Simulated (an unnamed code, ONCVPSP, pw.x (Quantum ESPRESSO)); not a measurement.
## From atom to crystal: ONCV potential for Pb (Z = 82)

lead (Pb), optimised norm-conserving Vanderbilt (ONCV), made with ONCVPSP 4.0.1 (PBE, scalar-relativistic). Core [Kr] 4d10 4f14, reference 5s2 5p6 5d10 6s1.5 6p2.5. Waves: 5s+6s: rc 1.35 bohr, ncon 4, nbas 8, qcut 7.9 1/bohr, 2 projectors; 5p+6p: rc 1.90 bohr, ncon 4, nbas 8, qcut 8.8 1/bohr, 2 projectors; 5d: rc 1.95 bohr, ncon 4, nbas 8, qcut 9.8 1/bohr, 1 projector. Local part: polynomial inside 1.15 bohr (lpopt 5, dvloc0 -1 Ha). Core correction: none.

Atomic tests: cutoffs needed: 27 Ha and 44 Ha (the cutoffs (Ha) at which the residual kinetic energy of the hardest occupied pseudo-wave falls to 1 and 0.1 mHa per electron); ghost test: no bound ghost flagged; GHOST(+) flagged for s at 212.5 eV; largest excitation error: -8.6 meV (all-electron minus pseudo) for 5s2 5p6 5d10 6s2 6p0, out of 4 test configurations.

Crystal test: sc Pb in pw.x 7.5, no spin, 10³ k-points, Fermi–Dirac smearing 0.01 Ry, cutoffs 105/420 Ry. The reference is all-electron LAPW (unnamed code) with the same functional, mesh and smearing; V0 and B0 come from Birch–Murnaghan fits to the pressures at five volumes. Errors are pseudo minus all-electron; Δ is the rms difference of the E(V) curves that follow from these fits, minima aligned, over ±6 % about the mean V0. Mesh and smearing are coarse, so the numbers serve the comparison and aren't converged zero-temperature values; the lattice is a test structure that the element need not adopt.

```tsv
V (Å³/atom)	P all-electron (GPa)	P pseudo (GPa)
32.825	1.89	1.71
33.689	0.81	0.66
34.553	-0.11	-0.24
35.417	-0.91	-1.04
36.281	-1.60	-1.72
```

All-electron: a0 = 3.254 Å (V0 = 34.44 Å³/atom), B0 = 34.9 GPa.

Pseudopotential: mean pressure error (GPa): -0.14; a0 (Å): 3.249; a0 error (%): -0.13; B0 error (%): +0.2; Δ (meV/atom): 1.1.

At the middle volume, how do free energy and pressure move when the wave cutoff is lowered (ecutrho kept at four times it)?

```tsv
cutoff (Ry)	shift of F (meV/atom)	shift of P (GPa)
47	+1188.2	-33.30
63	+35.8	-1.60
84	+3.6	-0.08
```

The run at the middle volume (56 k-points, 8 iterations) took about 37 s on one core of a shared host (AMD EPYC 9R14, 96 threads, 370 GiB, load 66).
